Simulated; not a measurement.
Start of a relaxation of In3Sb2As:

```cif
data_structure
_symmetry_space_group_name_H-M 'P1'
_symmetry_Int_Tables_number 1
_cell_length_a 5.1017
_cell_length_b 5.2470
_cell_length_c 6.2947
_cell_angle_alpha 88.532
_cell_angle_beta 84.994
_cell_angle_gamma 80.960
_cell_volume 165.76
loop_
_atom_site_label
_atom_site_type_symbol
_atom_site_symmetry_multiplicity
_atom_site_Wyckoff_symbol
_atom_site_fract_x
_atom_site_fract_y
_atom_site_fract_z
_atom_site_occupancy
In1 In 1 a 0.81635 0.54451 0.04354 1
In2 In 1 a 0.43759 0.98514 0.26846 1
In3 In 1 a 0.01172 0.28395 0.60253 1
Sb1 Sb 1 a 0.01526 0.01117 0.02358 1
Sb2 Sb 1 a 0.54193 0.44119 0.44626 1
As1 As 1 a 0.30215 0.73404 0.74063 1
```

These are results of an electronic-structure code, DFT PBE, scalar-relativistic, plane waves, PAW, not measurements. Cutoff 420 eV, Gaussian smearing, Γ-centred meshes. Cell and atoms relax first on a coarse mesh, the cell is then made exact in the group found at 0.06 to 0.08 Å, and last on a converged mesh; the steps can't lower the symmetry of their start. No spin polarisation.

A guess keeps its type if space group and coordination stay and the shape of the cell changes little (axis ratios within about 15 %, angles within 6°); the volume may change.

**Question.** Does this structure survive the relaxation?

**Answer.** It doesn't keep its type. The symmetry stays P1 (No. 1). The volume per atom grows by 26.0 %, from 27.6 to 34.8 Å³. The shortest distance goes from 2.54 Å (Sb–As) to 2.68 Å (Sb–As). Counting neighbours within 15 % of an atom's shortest distance, the start has As 2, In 3/5, Sb 4 and the end As 4, In 4, Sb 4. In detail, at the end In on its first site has 1 As at 2.77 Å, 2 Sb at 2.84–2.89 Å and 1 In at 2.84 Å; around Sb on its first site lie 4 In at 2.84–2.90 Å; As has 1 Sb at 2.68 Å and 3 In at 2.75–2.77 Å; 3 more sites not described.

```
CELL_PARAMETERS angstrom
4.54776 0.00000 0.00000
1.49929 5.92850 0.00000
0.96691 2.83499 7.74496
ATOMIC_POSITIONS crystal
In 0.68033 0.69365 0.99337
In 0.94326 0.46514 0.75107
In 0.20917 0.07120 0.30265
Sb 0.09118 0.98572 0.99742
Sb 0.45158 0.57669 0.52491
As 0.62448 0.33260 0.30559
```

The last run used an 8×6×6 mesh (in the run's order of axes) for its 6-atom cell and Gaussian smearing of 0.02 eV. These runs have no spin–orbit coupling, which can matter for Sb.

In counts of neighbours, a slash parts the counts of unlike sites.

Of two of the runs behind this (inputs of 6 atoms; 1 unconverged or failed), the shorter lasted 2.9 min of wall time and the longer 4.6 min, on 1 to 4 threads of Arm Neoverse V1. Launch command of the longer: `dft run input.yaml --threads 1 --pin off --max-ram 2560MiB --backend cpu --events-out ev --progress --plain --runs-dir out`. The hosts were shared, so the times are rough. The program was a development build.
